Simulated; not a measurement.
ZrS2 in the 3R-MoS2 structure, relaxed with r2SCAN+rVV10: space group R3m (No. 160), trigonal; a = 3.565 Å, c = 18.518 Å in the conventional setting, 22.64 Å³ an atom. Zr has 6 S at 2.58–2.59 Å; S has 3 Zr at 2.59 Å; S has 3 Zr at 2.58 Å. One-shot G0W0@PBE on a 4×4×4 mesh (contour deformation, no spin-orbit coupling), from a PBE gap of 0.267 eV over the mesh points (the G0W0 gap is indirect on the mesh); the number N of bands summed and the screening cutoff rise together. No spin polarisation. The prototype was imposed, so other structures may be more stable.

| N | cutoff (eV) | 1000/N | G0W0 gap (eV) |
| --- | --- | --- | --- |
| 122 | 80 | 8.197 | 0.939 |
| 267 | 140 | 3.745 | 1.048 |

Lay a straight line in 1000/N through these rows.
The slope is -0.0245 eV per unit of 1000/N and the intercept 1.140 eV.

Predict the gap at N = 481 (210 eV).
1.140 + (-0.0245) × 2.079 = 1.089 eV; the run gives 1.097 eV, +0.008 eV from the line.

With that run's result added, what limit do the last two rows suggest?
Their slope is (1.097 − 1.048)/(2.079 − 3.745) = -0.0294, which meets 1/N = 0 at 1.16 eV, against 1.140 eV from the first line. The slope steepens, so 1/N isn't yet asymptotic and the true limit probably lies higher still; the k mesh isn't extrapolated.

Timing: 3 timed runs behind this (inputs of 3 atoms) took 53 s to 18 min of wall time each, on 2 threads of AMD EPYC 7R43 (Zen 3). Launch command: `dft run input.yaml --threads 2 --pin off --max-ram 3686MiB --backend cpu --events-out ev --progress --plain --runs-dir out`. The hosts were shared, and the program was a development build.
